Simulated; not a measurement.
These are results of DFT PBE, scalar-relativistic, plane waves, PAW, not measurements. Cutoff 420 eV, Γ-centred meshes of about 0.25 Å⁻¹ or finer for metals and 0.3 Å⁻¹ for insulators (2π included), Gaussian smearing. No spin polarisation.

Relaxed structures of InReSb₂Te, with energies over the first row. Coordination counts Sb or Te atoms around In and Re (for each partner element, those within 1.25 times its shortest distance or 1.15 times the sum of covalent radii, where it is the nearest in units of that sum or under 1.3; a plus sign parts groups by distance over the sum of covalent radii; the shortest distance is added where it exceeds 1.18 times the sum of covalent radii).

```csv
#,form,sites,V (Å³/atom),coordination,ΔE (meV/atom)
1,P3m1,"In 1a; Re 1b; Sb 1b, 1c; Te 1c",28.1,"In 3 from 3.3 Å, Re 6",0
2,P-4m2,In 1c; Re 1b; Sb 2g; Te 1d,28.3,"In 12 from 3.5 Å, Re 4",132
3,I4mm,In 2a; Re 2a; Sb 4b; Te 2a,26.2,"In 8 from 3.4 Å, Re 5",143
4,Cm,"In 2a; Re 2a; Sb 2a, 2a; Te 2a",28.2,"In 6, Re 4",193
```

A further structure, relaxed alike:

```
CELL_PARAMETERS angstrom
3.84840 0.00000 0.00000
-1.92420 3.33282 0.00000
0.00000 0.00000 10.93244
ATOMIC_POSITIONS crystal
In 0.00000 0.00000 0.56521
Re 0.00000 0.00000 0.16484
Sb 0.33333 0.66667 0.31371
Sb 0.33333 0.66667 0.02631
Te 0.33333 0.66667 0.75740
```

**Question.** Place it among the others.

**Answer.** It falls between rows 1 and 2, 74 meV/atom above row 1, with space group P3m1 (No. 156) and 28.0 Å³/atom. Counting Sb or Te atoms around In and Re, this cell has In 3+3, Re 6 and row 1 has In 3 from 3.3 Å, Re 6. In is surrounded by 3 Te at 3.06 Å and 3 Sb at 3.54 Å; around Re lie 6 Sb at 2.69–2.75 Å; Sb on its first site is surrounded by 3 Re at 2.75 Å and 1 Sb at 3.14 Å; around Te lie 1 Sb at 2.94 Å and 3 In at 3.06 Å; 1 more site not described.

Even the lowest cell shown lies +0.21 eV/atom against the elements' standard structures at this level. The k mesh leaves some 4 meV/atom of noise in the energy of each metallic cell. No dispersion correction is applied, so the spacing and binding between layers, chains or molecules are poorly described (P3m1 at 28.1 Å³/atom), and this can change margins and order among such cells. These runs have no spin–orbit coupling, which can matter for Re, Sb and Te. A magnetic state wasn't ruled out in cells without spin, among them I4mm. Trial moments fell under 0.15 μB along the way in P3m1, P-4m2 and Cm; another start might hold them. Cells relaxed within their symmetry can be saddle points. Some structure types and database cells were kept out of the candidates from the start, so a known form may be missing.

Wall-clock times, where recorded: PBE single point (5 runs, 5 atoms), 20 to 32 s each on one thread; PBE cell relaxation (5 runs, 5 atoms), 73 s to 5.5 min each on one thread; PBE phonon run, 5.4 min on 3 threads. They ran on Intel Xeon Platinum 8259CL (Skylake/Cascade Lake). Launch command of the longest: `dft run input.yaml --threads 1 --pin off --max-ram 2560MiB --backend cpu --events-out ev --progress --plain --runs-dir out`. The times give a sense of scale, and aren't a controlled comparison. The hosts were shared, so the times are rough. The program was a development build.
